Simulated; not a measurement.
The cell is In4As3N as one 8-atom ordering (P-4m2) on the zincblende lattice; cell and atoms were relaxed with r2SCAN. N has 4 In at 2.30 Å; In has 2 N at 2.30 Å and 2 As at 2.61 Å; As has 4 In at 2.60–2.61 Å; In has 4 As at 2.60–2.61 Å; As has 4 In at 2.61 Å.

Space group P-4m2 (No. 115). a = 4.136 Å, b = 4.136 Å, c = 11.525 Å, α = 90.00°, β = 90.00°, γ = 90.00°

| atom | site | symmetry | x | y | z |
| --- | --- | --- | --- | --- | --- |
| N | 1a | -4m2 | 0.0000 | 0.0000 | 0.0000 |
| In | 2g | 2mm. | 0.0000 | 0.5000 | 0.9136 |
| As | 2f | 2mm. | 0.5000 | 0.5000 | 0.7758 |
| In | 2g | 2mm. | 0.5000 | 0.0000 | 0.6386 |
| As | 1d | -4m2 | 0.0000 | 0.0000 | 0.5000 |

The questions ask for values computed with a plane-wave code on this geometry. The cell comes from a prototype generator: it can be a known phase or a hypothetical one. No magnetic order is allowed.

Given (6×6×2 mesh): With PBE the bands overlap by 0.01 eV (counted from 1, band 51 peaks at Γ and band 52 bottoms out at Γ–Z (0.20 of the way from Γ)): no gap.

(1) How does the gap change from PBE to PBE+SOC (6×6×2)?

(2) Estimate the gap with r2SCAN on 6×6×2.

(3) What do these levels agree on?

## Answers

(1) PBE+SOC gives a direct gap of 0.06 eV at Γ–Z (0.20 of the way from Γ). (This is within a few times the smearing of 0.02 eV, so the filling near the edges can be smeared.)

(2) With r2SCAN the gap closes, the bands meeting at Γ.

(3) The levels disagree on the kind of gap: direct with PBE+SOC; zero gap with r2SCAN; no gap with PBE.

Only the levels marked +SOC include spin-orbit coupling.

Small gaps with spin-orbit coupling can be splittings of inverted bands, not the fundamental gap; semilocal functionals often invert bands that the real crystal keeps in order.

Time and hardware: 5 timed runs behind this (inputs of 8 atoms) needed 18 to 81 s of wall time each (median 53 s), on 4 threads of Arm Neoverse V2. For example: r2SCAN single point, 18 s; PBE band structure, 25 s; r2SCAN relaxation, 53 s; PBE relaxation, 55 s. Launch command: `dft run input.yaml --threads 4 --pin off --max-ram 6451MiB --backend cpu --events-out ev --progress --plain --runs-dir out`. Each time covers all that its run computed. The hosts were shared, and the program was a development build.
